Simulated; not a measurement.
The elements of this relaxed trial crystal are hidden behind letters.

```
lattice vectors (Å)
   3.0435   -1.7578    0.0000
   3.0435    1.7578    0.0000
  -0.0824    0.0000   15.2461
fractional positions
X 0.8344 0.8344 0.5871
X 0.1656 0.1656 0.4129
X 0.5000 0.5000 0.0000
Z 0.8328 0.8328 0.2067
Z 0.1672 0.1672 0.7933
Q 0.5000 0.5000 0.5000
Q 0.8312 0.8312 0.3376
Q 0.8343 0.8343 0.0760
Q 0.1657 0.1657 0.9240
Q 0.1688 0.1688 0.6624
```

Theory: DFT PBE, scalar-relativistic, plane waves, PAW. Plane waves to 420 eV, a 12×12×4 mesh through Γ for the 10-atom cell and 0.10 eV Gaussian smearing; no spin polarisation.

- Space group: C2/m (No. 12)
- Conventional cell: a = 6.087 Å, b = 3.516 Å, c = 15.246 Å, β = 90.3°
- Volume per atom: 16.31 Å³
- Density: 8.33 g/cm³
- Energy over the elements: −0.76 eV/atom
- Gap on the 12×12×4 mesh of the 10-atom cell: 0.07 eV by band count, less than the smearing, so the run treats it as a metal

Energies are uncorrected and count from the elements' standard states at the same level.

**Question.** X is a d-block element of period 5, Z is a d-block element of period 6 and Q is a p-block element of period 2. Which elements are they?

**Answer.** X = Cd, Z = Hg, Q = O, so the formula is Cd3Hg2O5. Density times volume gives a mean mass of 8.33 × 16.31/1.6605 = 81.8 u per atom, and this set has 81.8 u. Among the elements that the hints allow, noble gases aside, only these give it. Cd on a site of symmetry m is surrounded by 6 O at 2.33–2.43 Å; around Hg lie 2 O at 1.99 Å; around O on a site of symmetry 2/m lie 6 Cd at 2.42–2.43 Å; 3 more sites not described.

These runs have no spin–orbit coupling, which can matter for Hg. A structure relaxed within its symmetry needn't be a true minimum.

Wall times with 10 atoms in the input, where recorded: PBE single point, 8.4 s; PBE cell relaxation (2 runs), 4.2 to 6.1 min each. They ran on 4 threads of Arm Neoverse V1. Launch command: `dft run input.yaml --threads 4 --pin off --max-ram 8192MiB --backend cpu --events-out ev --progress --plain --runs-dir out`. This isn't a like-for-like benchmark. The hosts were shared, and the program was a development build.
